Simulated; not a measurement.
Input

```yaml
crystal:
  lattice:
    - [-1.5283962675, 1.5283962675, 1.5283962675]
    - [1.5283962675, -1.5283962675, 1.5283962675]
    - [1.5283962675, 1.5283962675, -1.5283962675]
  atoms:
    - { symbol: Pd, position: [0.0, 0.0, 0.0] }
hamiltonian:
  xc: lda
  pseudopotentials:
    kind: paw_fr
    paw:
      Pd: "pseudopotentials/Pd.paw"
basis:
  ecutwfc: 420
  fft_grid_basis: typed
kpoints:
  mp_grid: { grid: [14, 14, 14], shift: [0, 0, 0] }
magnetization:
  noncollinear: true
  spin_orbit: true
scf:
  occupations: { method: fermi_dirac, width: 0.1 }
```

Output

```
Warning: the record states the generating functional pbe (its physics header spells it `PBE`), which answers neither for hamiltonian.xc's functional nor for the lda family's — results may be inconsistent (PPs are generated against a specific XC)
Engine: dft, aarch64-unknown-linux-gnu
Pseudopotentials: kind: paw_fr
Pseudopotential: Pd, paw_fr, valence charge 18, recommended cutoff 420 eV (normal) 
Functional definition: SPW92
  exchange = slater_x
  correlation = pw_c
non-collinear run that drives no moment, with spin-orbit: no starting moment large enough to seed its density (crystal.atoms[].spin), no starting occupations that ask for one, no magnetisation constraint and no magnetic field, so the semilocal B_xc is pinned to zero
Crystal: 1 atoms, lattice volume = 14.281 Å³
Basis set: ecut = 420 eV, 321 PW (Γ)
Bands: 26, of which v1, the nominal top of the filled ones, is band 18 counted from 1 (17 counted from 0)
Symmetry: 48 space group operations + 48 with time reversal
Magnetic group: BNS 229.141 (UNI 1643), of the structure as read, at distance tolerance 2.4e-5 Å
k-points: 104 of 2744
Projection manifold: j_resolved (fully-relativistic pseudo-atomic orbitals)
Non-local potential: Pd, projectors of the file, l = 0: 2, l = 1: 4, l = 2: 4, l = 3: 2
PAW form: soft (Blöchl's): semilocal exchange-correlation on the pseudo side does not see the compensation charge
PAW frozen core: Pd, regenerated for the run's functional, and the local potential with it (the file was generated under x = pbe(κ = 0.804, μ = 0.2195149727645171), c = pbe(β = 0.06672455060314922))
PAW one-centre angular grid: Pd, 590 points (default); XC on 64 Gauss nodes
Initial density: superposition of atomic densities (chi_scale 0.1, normalization cell)
Initial wavefunctions: pseudopotential atomic-orbital guess
Functional: x = slater, c = lda
SCF iter   1: F=—  HF=-6847.731922 eV  |F-HF|=—  |Δ(HF+E_count)|=         —  Δρ=1.72e-1  dr2=4.04e0  dr2_m=0.00e0 (ungated)  ethr=3.10e-3  |M|=0.00e0 ∫|m|=0.00e0 μB  |m|>n=0.0e0 m-floor=0.0e0 τ_xc=0.0e0  β_m=0.30  ⟨swp⟩=6.4  Hψ=6446  notcnv=0  defer=40
SCF iter   2: F=—  HF=-6846.617202 eV  |F-HF|=—  |Δ(HF+E_count)|=    1.11e0  Δρ=5.01e-2  dr2=1.97e-1  dr2_m=0.00e0 (ungated)  ethr=3.10e-3  |M|=0.00e0 ∫|m|=0.00e0 μB  |m|>n=0.0e0 m-floor=0.0e0 τ_xc=0.0e0  β_m=0.33  ⟨swp⟩=2.7  Hψ=2929  notcnv=0  defer=224
SCF iter   3: F=—  HF=-6846.559456 eV  |F-HF|=—  |Δ(HF+E_count)|=   5.77e-2  Δρ=2.66e-2  dr2=3.22e-2  dr2_m=0.00e0 (ungated)  ethr=1.09e-3  |M|=0.00e0 ∫|m|=0.00e0 μB  |m|>n=0.0e0 m-floor=0.0e0 τ_xc=0.0e0  β_m=0.57  ⟨swp⟩=2.1  Hψ=1836  notcnv=0  defer=224
SCF iter   4: F=—  HF=-6846.542616 eV  |F-HF|=—  |Δ(HF+E_count)|=   1.68e-2  Δρ=1.07e-3  dr2=1.41e-4  dr2_m=0.00e0 (ungated)  ethr=1.79e-4  |M|=0.00e0 ∫|m|=0.00e0 μB  |m|>n=0.0e0 m-floor=0.0e0 τ_xc=0.0e0  β_m=0.78  ⟨swp⟩=2.4  Hψ=2313  notcnv=0  defer=224
SCF iter   5: F=—  HF=-6846.542593 eV  |F-HF|=—  |Δ(HF+E_count)|=   2.25e-5  Δρ=1.71e-4  dr2=2.58e-6  dr2_m=0.00e0 (ungated)  ethr=7.81e-7  |M|=0.00e0 ∫|m|=0.00e0 μB  |m|>n=0.0e0 m-floor=0.0e0 τ_xc=0.0e0  β_m=0.87  ⟨swp⟩=2.0  Hψ=1955  notcnv=0  defer=224
SCF iter   6: F=—  HF=-6846.542592 eV  |F-HF|=—  |Δ(HF+E_count)|=   7.22e-7  Δρ=1.42e-5  dr2=1.30e-8  dr2_m=0.00e0 (ungated)  ethr=5.56e-10  |M|=0.00e0 ∫|m|=0.00e0 μB  |m|>n=0.0e0 m-floor=0.0e0 τ_xc=0.0e0  β_m=0.84  ⟨swp⟩=3.0  Hψ=3080  notcnv=0
SCF iter   7: F=-6846.542592 eV  HF=-6846.542592 eV  |F-HF|=3.91e-11  |Δ(HF+E_count)|=  4.17e-10  Δρ=2.01e-6  dr2=9.21e-11  dr2_m=0.00e0 (ungated)  ethr=7.23e-11  |M|=0.00e0 ∫|m|=0.00e0 μB  |m|>n=0.0e0 m-floor=0.0e0 τ_xc=0.0e0  ⟨swp⟩=1.0  Hψ=3696  notcnv=0
SCF 1 converged in 7 iterations: F = -6846.542592 eV  dr2 = 9.21e-11
SCF converged after 7 iterations
Magnetization: |M| = 0.0000 μB,  M = (+0.0000, +0.0000, +0.0000) μB
Absolute magnetization: 0.0000 μB (∫|m|)
  site 0: m = (+0.0000, +0.0000, +0.0000) μB, |m| = 0.0000 μB  (R = 1.09 Å)
Free energy (F): -6846.542592 eV
Harris-Foulkes:  -6846.542592 eV  (|F-HF|=3.91e-11)
Internal energy: -6846.500479 eV  (E = F + TS)
E sigma→0 (E₀):  -6846.521536 eV
Entropy (-TS):   -0.042113 eV (-42.113 meV/atom)
Fermi energy:    20.335246 eV
--- Per-component energies (eV) ---
  E_band       = -128.546016
  E_kinetic    = 514.454358
  E_local      = -1706.503322  (includes V_loc(G=0)·N_el)
  E_nonlocal   = 221.799704
  E_hartree    = 692.577352
  E_xc         = -168.098734
  E_vxc        = -211.882177  (∫ρ·V_xc dr)
  E_paw        = -3624.191250  (= ΣΔE_a)
  E_vpaw       = -331.569484  (= ΣTr[D̂ρ^β])
  E_aug_tail   = 0.000185  (compensation charges beyond the density's cutoff)
  E_ewald      = -2777.223081
  E_core_change = 0.684310  (= ΣΔE_core)
  E_smearing   = -0.042113  (= −TS)
  E_closure    = 0.000000  (closes the sum)
  Σ components = -6846.542592   (vs F -6846.542592, Δ=0.00e0)
```

Timing: the run behind this took 2 s of wall time on 2 threads of Arm Neoverse V2. The host was shared, so the time is rough. The program was a development build.
